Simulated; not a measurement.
## Relaxing Ga3C

Computed with DFT PBE, scalar-relativistic, plane waves, PAW.

Ga3C was placed on the AlF3 structure type (R-3c, No. 167), with C in place of Al, Ga in place of F, at a guessed volume.

The final relaxation ran on this input, with the default PAW datasets:

```yaml
crystal:
  lattice:
    - [2.7330121379, 1.5779052935, 4.5775034555]
    - [-2.7330121379, 1.5779052935, 4.5775034555]
    - [0.0, -3.155810587, 4.5775034555]
  atoms:
    - { symbol: Ga, position: [0.5580725948, 0.9419274052, 0.25] }
    - { symbol: Ga, position: [0.25, 0.5580725948, 0.9419274052] }
    - { symbol: Ga, position: [0.9419274052, 0.25, 0.5580725948] }
    - { symbol: Ga, position: [0.4419274052, 0.0580725948, 0.75] }
    - { symbol: Ga, position: [0.75, 0.4419274052, 0.0580725948] }
    - { symbol: Ga, position: [0.0580725948, 0.75, 0.4419274052] }
    - { symbol: C, position: [0.0, 0.0, 0.0] }
    - { symbol: C, position: [0.5, 0.5, 0.5] }
basis:
  ecutwfc: 420
kpoints:
  mp_grid: { grid: [12, 12, 12] }
hamiltonian:
  xc: pbe
scf:
  occupations: { method: gaussian, width: 0.1 }
output:
  forces: true
  stress: true
  eigenvalues: true
relax:
  adjacent_minimum: "off"
  f_tol: 0.01
  max_steps: 80
  cell: { stress_tol: 0.05 }
```

Launched as:

```bash
dft run input.yaml --threads 1 --pin off --max-ram 2560MiB --backend cpu --events-out ev --progress --plain --runs-dir out
```

The run took 4.2 min on 1 thread of Arm Neoverse V2, on a shared host, peak memory 0.98 GiB.

The program printed at the end:

```
SCF converged after 5 iterations
Free energy (F): -23195.009928 eV
Harris-Foulkes:  -23195.009928 eV  (|F-HF|=0.00e0)
Internal energy: -23194.993015 eV  (E = F + TS)
E sigma→0 (E₀):  -23195.001472 eV
Entropy (-TS):   -0.016914 eV (-2.114 meV/atom)
Fermi energy:    10.625426 eV
--- Per-component energies (eV) ---
  E_band       = -111.797623
  E_kinetic    = 859.339749
  E_local      = -10614.518799  (includes V_loc(G=0)·N_el)
  E_nonlocal   = 2598.607853
  E_hartree    = 4988.942919
  E_xc         = -509.445710
  E_vxc        = -465.058789  (∫ρ·V_xc dr)
  E_paw        = -12123.451841  (= ΣΔE_a)
  E_vpaw       = -2468.052757  (= ΣTr[D̂ρ^β])
  E_aug_tail   = -0.000750  (compensation charges beyond the density's cutoff)
  E_ewald      = -8394.466437
  E_smearing   = -0.016914  (= −TS)
  E_closure    =  0.000000  (closes the sum)
  Σ components = -23195.009928   (vs F -23195.009928, Δ=0.00e0)
--- Forces (eV/Å), atoms counted from 1 ---
  atom   1  Ga    -0.00028959     0.00000000     0.00000000
  atom   2  Ga     0.00014479    -0.00025079     0.00000000
  atom   3  Ga     0.00014479     0.00025079     0.00000000
  atom   4  Ga     0.00028959     0.00000000     0.00000000
  atom   5  Ga    -0.00014479     0.00025079     0.00000000
  atom   6  Ga    -0.00014479    -0.00025079     0.00000000
  atom   7  C      0.00000000     0.00000000     0.00000000
  atom   8  C      0.00000000     0.00000000     0.00000000
  max |Σ_I F_I| component: 3.12e-17 eV/Å
--- Stress (GPa, compression-positive) ---
        0.002854       0.000000       0.000000
        0.000000       0.002854       0.000000
        0.000000       0.000000       0.009068
  P = ⅓ Tr σ = 0.0049 GPa (0.049 kbar)
--- Relaxed structure (3 steps of the walk, 3 accepted, 1 SCFs on fresh bases) ---
  F+E_penalty+E_count = -23195.00992840 eV   max|allowed force component| = 2.896e-4 eV/Å   (the final SCF, on the basis selected at the relaxed cell)
  cell:  # Å, volume = 118.1745 Å³
    - [2.731125, 1.576816, 4.573514]
    - [-2.731125, 1.576816, 4.573514]
    - [0.000000, -3.153632, 4.573514]
  atoms:
    - { symbol: Ga, position: [0.556859, 0.943141, 0.25] }
    - { symbol: Ga, position: [0.25, 0.556859, 0.943141] }
    - { symbol: Ga, position: [0.943141, 0.25, 0.556859] }
    - { symbol: Ga, position: [0.443141, 0.056859, 0.75] }
    - { symbol: Ga, position: [0.75, 0.443141, 0.056859] }
    - { symbol: Ga, position: [0.056859, 0.75, 0.443141] }
    - { symbol: C, position: [0.000000, 0.000000, 0.000000] }
    - { symbol: C, position: [0.5, 0.5, 0.5] }
```

Total energies depend on the potentials used, so only differences within one code and one set of settings carry meaning.

The result has space group R-3c (No. 167). Ga has 2 C at 2.22 Å; around C lie 6 Ga at 2.22 Å.

Against the elements it lies at 0.63 eV/atom. The zero of energy is the elements' standard structures at the same level; no fitted shifts are applied.

For metals, differences of a few meV/atom aren't resolved.

A structure relaxed within its symmetry needn't be a true minimum.